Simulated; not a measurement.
The calculation used DFT PBE, scalar-relativistic, plane waves, PAW, and for the lanthanide a 4f-in-core norm-conserving potential. All cells share a 690 eV cutoff and Γ-centred k meshes spaced at most about 0.3 Å⁻¹ (about 0.25 or finer for metals, 2π included). No spin polarisation in the final relaxations.

Temperature and zero-point effects are left out.

Two forms of HoTe₃ were relaxed alike.

A.

```cif
data_structure
_symmetry_space_group_name_H-M 'Pm-3m'
_symmetry_Int_Tables_number 221
_cell_length_a 4.8576
_cell_length_b 4.8576
_cell_length_c 4.8576
_cell_angle_alpha 90.000
_cell_angle_beta 90.000
_cell_angle_gamma 90.000
_cell_volume 114.62
loop_
_atom_site_label
_atom_site_type_symbol
_atom_site_symmetry_multiplicity
_atom_site_Wyckoff_symbol
_atom_site_fract_x
_atom_site_fract_y
_atom_site_fract_z
_atom_site_occupancy
Ho1 Ho 1 a 0.00000 0.00000 0.00000 1
Te1 Te 3 c 0.50000 0.50000 0.00000 1
```

B.

```cif
data_structure
_symmetry_space_group_name_H-M 'Fm-3m'
_symmetry_Int_Tables_number 225
_cell_length_a 7.6804
_cell_length_b 7.6804
_cell_length_c 7.6804
_cell_angle_alpha 90.000
_cell_angle_beta 90.000
_cell_angle_gamma 90.000
_cell_volume 453.06
loop_
_atom_site_label
_atom_site_type_symbol
_atom_site_symmetry_multiplicity
_atom_site_Wyckoff_symbol
_atom_site_fract_x
_atom_site_fract_y
_atom_site_fract_z
_atom_site_occupancy
Ho1 Ho 4 a 0.00000 0.00000 0.00000 1
Te1 Te 4 b 0.50000 0.00000 0.00000 1
Te2 Te 8 c 0.25000 0.25000 0.75000 1
```

Question: Which form is favoured at zero pressure, and by what margin per atom?

Answer: B is lower, by 34 meV/atom. A has the Cu3Au (L1_2) type, space group Pm-3m (No. 221), 28.7 Å³/atom and no gap on its mesh; B has the BiF3 (D0_3) type, space group Fm-3m (No. 225), 28.3 Å³/atom and no gap. Counting Te atoms around Ho (those within 1.25 times the shortest such distance or 1.15 times the sum of covalent radii, 1.27 where that leaves under three; a plus sign parts nearer from farther groups), A has Ho 12 and B has Ho 8+6. In A, around Ho lie 12 Te at 3.43 Å; Te has 4 Ho at 3.43 Å and 8 Te at 3.43 Å. In B, Ho has 8 Te at 3.33 Å and 6 Te at 3.84 Å; around Te on a site of symmetry m-3m lie 8 Te at 3.33 Å and 6 Ho at 3.84 Å; around Te on a site of symmetry -43m lie 4 Ho at 3.33 Å, 4 Te at 3.33 Å and 6 Te at 3.84 Å. Both come from invented guesses. A third cell relaxed alike, in Im-3m, lies 161 meV/atom below the lower of the two. The part of the Crystallography Open Database at hand lists HoTe3 in space group No. 63, which no cell shown has.

These runs have no spin–orbit coupling, which can matter for Te. In Pm-3m, Fm-3m an odd number of valence electrons (the lanthanide is held trivalent, its 4f shell in the core) allows no gap without spin; another valence of the lanthanide, a larger cell or a magnetic state could open one. Cells relaxed within their symmetry can be saddle points.

The lanthanide is trivalent by construction, without f bands, f moments or other valences.

Run times: 3 of the runs behind this (PBE cell relaxation; inputs of 4 atoms) took 1.7 to 3.7 min of wall time each, on one thread of Intel Xeon at 2.5 GHz (Skylake/Cascade Lake). Launch command: `dft run input.yaml --threads 1 --pin off --max-ram 2560MiB --backend cpu --events-out ev --progress --plain --runs-dir out`. The hosts were shared, and the program was a development build.
